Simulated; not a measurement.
All numbers below come from an electronic-structure code, DFT PBE, scalar-relativistic, plane waves, PAW. Settings: cutoff 420 eV, Γ-centred meshes spaced at most about 0.3 Å⁻¹, and about 0.25 Å⁻¹ or finer for metals (2π included), Gaussian smearing. No spin polarisation.

Formation energies are uncorrected and refer to the elements' standard structures at the same level.

These are static total energies at zero pressure. The comparison covers the computed candidates alone. These runs have no spin–orbit coupling, which can matter for Te. The reference form of Te is held partly by dispersion forces, which this level lacks.

A search for MgTe₅ gave 5 distinct relaxed structures. Coordination counts Te atoms around Mg (those within 1.25 times the shortest such distance or 1.15 times the sum of covalent radii, 1.27 where that leaves under three). Cells relaxed within their symmetry can be saddle points.

Q: Which structure of MgTe₅ came out lowest?

A: The one with space group P4/mmm (No. 123), reached from: random cell. It has a = 6.017 Å, c = 6.015 Å, 36.3 Å³/atom, no gap on the mesh. Around Mg lie 6 Te at 3.01 Å; around Te on a site of symmetry 4/mmm lie 2 Mg at 3.01 Å and 4 Te at 3.01 Å; Te on a site of symmetry mmm has 2 Te at 3.01 Å and 2 Mg at 3.01 Å; Te on a second site of symmetry mmm has 4 Te at 3.01 Å. Its energy over the elements is −0.15 eV/atom. Whether it is stable depends on the other phases of the system, which aren't compared here. An observed structure of this formula, if there is one, may be missing.

Space group P4/mmm (No. 123). a = 6.017 Å, b = 6.017 Å, c = 6.015 Å, α = 90.00°, β = 90.00°, γ = 90.00°
```csv
atom,site,symmetry,x,y,z
Mg,1b,4/mmm,0.0000,0.0000,0.5000
Te,1a,4/mmm,0.0000,0.0000,0.0000
Te,2e,mmm.,0.0000,0.5000,0.5000
Te,2f,mmm.,0.0000,0.5000,0.0000
```

Q: How much higher is the P-6m2 structure with 47.4 Å³/atom and coordination Mg 5 (reached from: random cell)?

A: 0.80 eV/atom. It has no gap on its mesh. It holds Te–Te units of three or more atoms (shortest 2.84 Å).

Q: How much higher is the P-62m structure with 30.7 Å³/atom and coordination Mg 6 (reached from: Mg5Pd type (P-62m))?

A: 170 meV/atom. It has no gap on its mesh.

Some structure types and database cells were kept out of the candidates from the start, so a known form may be missing.
